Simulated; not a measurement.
## Structure search for Li3SeF

Level of theory: DFT PBE, scalar-relativistic, plane waves, PAW. Settings: cutoff 420 eV, Γ-centred meshes spaced at most about 0.3 Å⁻¹, and about 0.25 Å⁻¹ or finer for metals (2π included), Gaussian smearing. No spin polarisation.

The zero of energy is the elements' standard structures at the same level (F₂ as a molecule); no fitted shifts are applied.

Temperature and zero-point effects are left out. The comparison covers the computed candidates alone. Kohn–Sham gaps at this level usually fall short of measured ones. The reference form of Se is held partly by dispersion forces, which this level lacks.

Invented guesses were relaxed alike, and ends that match in structure were merged. ΔE counts from the first row. Coordination counts F or Se atoms around Li (for each partner element, those within 1.25 times its shortest distance or 1.15 times the sum of covalent radii, where it is the nearest in units of that sum or under 1.3; a plus sign parts groups by distance over the sum of covalent radii; the shortest distance is added where it exceeds 1.18 times the sum of covalent radii; a slash parts the counts of unlike sites). The ends were matched against large subsets of the Crystallography Open Database and the Materials Project, so a missing match doesn't prove that a structure is unreported.

```csv
#,reached from,type and space group,atoms,Å³/atom,coordination,ΔE (meV/atom),gap on mesh (eV),in databases,checks
1,"antiperovskite family, tilts a0a0a0","antiperovskite, Pm-3m (No. 221)",5,12.8,Li 6,0,3.74,no match,no imaginary mode on a 2×2×2 q mesh
2,"antiperovskite family, AX3 layers stacked AB",P6_3/mmc (No. 194),10,13.3,Li 6,45,3.01,no match,-
3,CsInBr3 type (P4mm),P4mm (No. 99),5,20.2,Li 2/2+2,353,3.31,no match,-
4,random cell,P6/mmm (No. 191),5,21.2,Li 2 from 2.5 Å,1537,0.00,no match,-
```

The lowest: Space group Pm-3m (No. 221), cubic, a = 3.996 Å. Li is surrounded by 2 F at 2.00 Å, 4 Se at 2.83 Å and 8 Li at 2.83 Å; Se has 12 Li at 2.83 Å; F has 6 Li at 2.00 Å. Its energy over the elements is −1.886 eV/atom. A negative formation energy is needed for stability but isn't enough: competing phases decide. An observed structure of this formula, if there is one, may be missing.

Space group Pm-3m (No. 221). a = 3.996 Å, b = 3.996 Å, c = 3.996 Å, α = 90.00°, β = 90.00°, γ = 90.00°
| atom | site | symmetry | x | y | z |
| --- | --- | --- | --- | --- | --- |
| Li | 3c | 4/mm.m | 0.5000 | 0.0000 | 0.5000 |
| Se | 1a | m-3m | 0.0000 | 0.0000 | 0.0000 |
| F | 1b | m-3m | 0.5000 | 0.5000 | 0.5000 |

The second: Space group P6_3/mmc (No. 194), hexagonal, a = 5.614 Å, c = 4.856 Å. Li is surrounded by 2 F at 1.97 Å, 2 Li at 2.70 Å, 4 Se at 2.81–2.95 Å and 6 Li at 2.88–2.92 Å; Se is surrounded by 12 Li at 2.81–2.95 Å; F is surrounded by 6 Li at 1.97 Å and 2 F at 2.43 Å. Counting F or Se atoms around Li, the first and the second both have Li 6. Shaken at random and relaxed again, row 1 came back. Cells without such a test can be saddle points. Some structure types and database cells were kept out of the candidates from the start, so a known form may be missing.
